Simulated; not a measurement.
Level of theory: DFT PBE, scalar-relativistic, plane waves, PAW. Settings: cutoff 420 eV, Γ-centred meshes spaced at most about 0.3 Å⁻¹, and about 0.25 Å⁻¹ or finer for metals (2π included), Gaussian smearing. No spin polarisation.

Each guess is relaxed in cell and atoms at zero pressure, on a coarse mesh first where it starts far from rest and then on a converged one. The steps can't lower the symmetry of the start, but it can rise. Energies are static (0 K, no zero-point motion).

Two unrelaxed guesses for YSiF3:

Guess 1.

```
Y Si F
1.0
     2.77375    1.60143    4.52952
    -2.77375    1.60143    4.52952
     0.00000   -3.20286    4.52952
Y Si F
2 2 6
Direct
  0.75000 0.75000 0.75000
  0.25000 0.25000 0.25000
  0.50000 0.50000 0.50000
  0.00000 0.00000 0.00000
  0.82305 0.25000 0.67695
  0.67695 0.82305 0.25000
  0.25000 0.67695 0.82305
  0.17695 0.75000 0.32305
  0.32305 0.17695 0.75000
  0.75000 0.32305 0.17695
```

Guess 2.

```
Y Si F
1.0
     5.54751    0.00000    0.00000
     0.00000    5.54751    0.00000
     0.00000    0.00000    3.92268
Y Si F
2 2 6
Direct
  0.00000 0.50000 0.50000
  0.50000 0.00000 0.50000
  0.50000 0.50000 0.00000
  0.00000 0.00000 0.00000
  0.77231 0.27231 0.00000
  0.72769 0.77231 0.00000
  0.50000 0.50000 0.50000
  0.22769 0.72769 0.00000
  0.27231 0.22769 0.00000
  0.00000 0.00000 0.50000
```

Question: Where do they end, and which end is lower?

Answer: Guess 1 ends lower, by 0.32 eV/atom. Guess 1: R-3c at 12.1 Å³/atom → R-3c at 16.9 Å³/atom; Guess 2: P4/mbm at 12.1 Å³/atom → P4/mbm at 23.7 Å³/atom. Counting F atoms around Si and Y (those within 1.25 times the shortest such distance or 1.15 times the sum of covalent radii, 1.27 where that leaves under three; the shortest distance is added where it exceeds 1.18 times the sum of covalent radii), the end of guess 1 has Y 3, Si 6 from 2.6 Å and the end of guess 2 has Y 4, Si 2. End of guess 1. Conventional cell: a = 6.996 Å, c = 11.951 Å. Y has 3 F at 2.15 Å and 2 Si at 2.99 Å; Si is surrounded by 6 F at 2.62 Å and 2 Y at 2.99 Å; F is surrounded by 1 Y at 2.15 Å and 2 Si at 2.62 Å. End of guess 2. Conventional cell: a = 7.985 Å, c = 3.716 Å. Y is surrounded by 4 F at 2.24 Å; around Si lie 2 F at 1.86 Å; around F on a site of symmetry m2m lie 2 Y at 2.24 Å and 1 F at 2.49 Å; 1 more site not described.

Ends held by symmetry can be saddle points. No dispersion correction is applied, so the spacing and binding between layers, chains or molecules are poorly described (P4/mbm), and this can change margins and order among such cells.
